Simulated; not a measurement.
# What a trial cell of K₂Y₃Rh relaxes into

The calculation used DFT PBE, scalar-relativistic, plane waves, PAW.

K₂Y₃Rh was placed on the sites of a reported LaAl3Pd2 cell (P6/mmm, No. 191), with Rh in place of La, K in place of Pd, Y in place of Al, at a guessed volume.

The final relaxation ran on this input, with the default PAW datasets:

```yaml
crystal:
  lattice:
    - [6.2793283864, 0.0, 0.0]
    - [-3.1396641932, 5.4380579013, 0.0]
    - [0.0, 0.0, 6.5928031754]
  atoms:
    - { symbol: K, position: [0.3333333333, 0.6666666667, 0.0] }
    - { symbol: K, position: [0.6666666667, 0.3333333333, 0.0] }
    - { symbol: "Y", position: [0.5, 0.0, 0.5] }
    - { symbol: "Y", position: [0.5, 0.5, 0.5] }
    - { symbol: "Y", position: [0.0, 0.5, 0.5] }
    - { symbol: Rh, position: [0.0, 0.0, 0.0] }
basis:
  ecutwfc: 420
kpoints:
  mp_grid: { grid: [6, 6, 6] }
hamiltonian:
  xc: pbe
scf:
  occupations: { method: gaussian, width: 0.1 }
output:
  forces: true
  stress: true
  eigenvalues: true
  write_density: true
  write_potential: true
  elf: true
  volumetric_format: npy
relax:
  adjacent_minimum: "off"
  f_tol: 0.01
  max_steps: 80
  cell: { stress_tol: 0.05 }
```

Launched as:

```bash
dft run input.yaml --threads 1 --pin off --max-ram 2560MiB --backend cpu --events-out ev --progress --plain --runs-dir out
```

The run took 91 s on 1 thread of Intel(R) Xeon(R) Processor @ 2.70GHz, on a shared host, peak memory 0.61 GiB.

The program printed at the end:

```
SCF converged after 6 iterations
Free energy (F): -21017.260158 eV
Harris-Foulkes:  -21017.260158 eV  (|F-HF|=1.46e-11)
Internal energy: -21017.191465 eV  (E = F + TS)
E sigma→0 (E₀):  -21017.225812 eV
Entropy (-TS):   -0.068692 eV (-11.449 meV/atom)
Fermi energy:    6.094346 eV
--- Per-component energies (eV) ---
  E_band       = -985.417697
  E_kinetic    = 1996.532328
  E_local      = -6381.269508  (includes V_loc(G=0)·N_el)
  E_nonlocal   = 540.860462
  E_hartree    = 2274.341015
  E_xc         = -1004.779911
  E_vxc        = -1195.427322  (∫ρ·V_xc dr)
  E_paw        = -13630.657967  (= ΣΔE_a)
  E_vpaw       = -494.796428  (= ΣTr[D̂ρ^β])
  E_aug_tail   = 0.000902  (compensation charges beyond the density's cutoff)
  E_ewald      = -4812.218787
  E_smearing   = -0.068692  (= −TS)
  E_closure    = 0.000000  (closes the sum)
  Σ components = -21017.260158   (vs F -21017.260158, Δ=0.00e0)
--- Forces (eV/Å), atoms counted from 1 ---
  atom   1  K      0.00000000     0.00000000     0.00000000
  atom   2  K      0.00000000     0.00000000     0.00000000
  atom   3  Y      0.00000000     0.00000000     0.00000000
  atom   4  Y      0.00000000     0.00000000     0.00000000
  atom   5  Y      0.00000000     0.00000000     0.00000000
  atom   6  Rh     0.00000000     0.00000000     0.00000000
  max |Σ_I F_I| component: 3.78e-30 eV/Å
--- Stress (GPa, compression-positive) ---
        0.004131       0.000000       0.000000
        0.000000       0.004131       0.000000
        0.000000       0.000000      -0.004337
  P = ⅓ Tr σ = 0.0013 GPa (0.013 kbar)
--- Relaxed structure (3 steps of the walk, 3 accepted, 1 SCFs on fresh bases) ---
  F+E_penalty+E_count = -21017.26015779 eV   max|allowed force component| = 3.036e-18 eV/Å   (the final SCF, on the basis selected at the relaxed cell)
  cell:  # Å, volume = 229.3173 Å³
    - [6.315527, 0.000000, 0.0]
    - [-3.157763, 5.469406, 0.0]
    - [0.0, 0.0, 6.638761]
  atoms:
    - { symbol: K, position: [0.333333, 0.666667, 0.0] }
    - { symbol: K, position: [0.666667, 0.333333, 0.0] }
    - { symbol: Y, position: [0.5, 0.000000, 0.5] }
    - { symbol: Y, position: [0.5, 0.5, 0.5] }
    - { symbol: Y, position: [0.0, 0.5, 0.5] }
    - { symbol: Rh, position: [0.000000, 0.000000, 0.0] }
```

Total energies depend on the potentials used, so only differences within one code and one set of settings carry meaning.

The result has space group P6/mmm (No. 191). K is coordinated by 3 Rh at 3.65 Å, 3 K at 3.65 Å and 6 Y at 3.79 Å; Y is coordinated by 4 Y at 3.16 Å and 4 K at 3.79 Å; Rh has 6 K at 3.65 Å.

Against the elements it lies at 1.21 eV/atom. Energies over the elements count from the elements' standard structures at the same level, with no empirical corrections.

For metals, differences of a few meV/atom aren't resolved.

Symmetry constrained the relaxation, so the result can be a saddle point.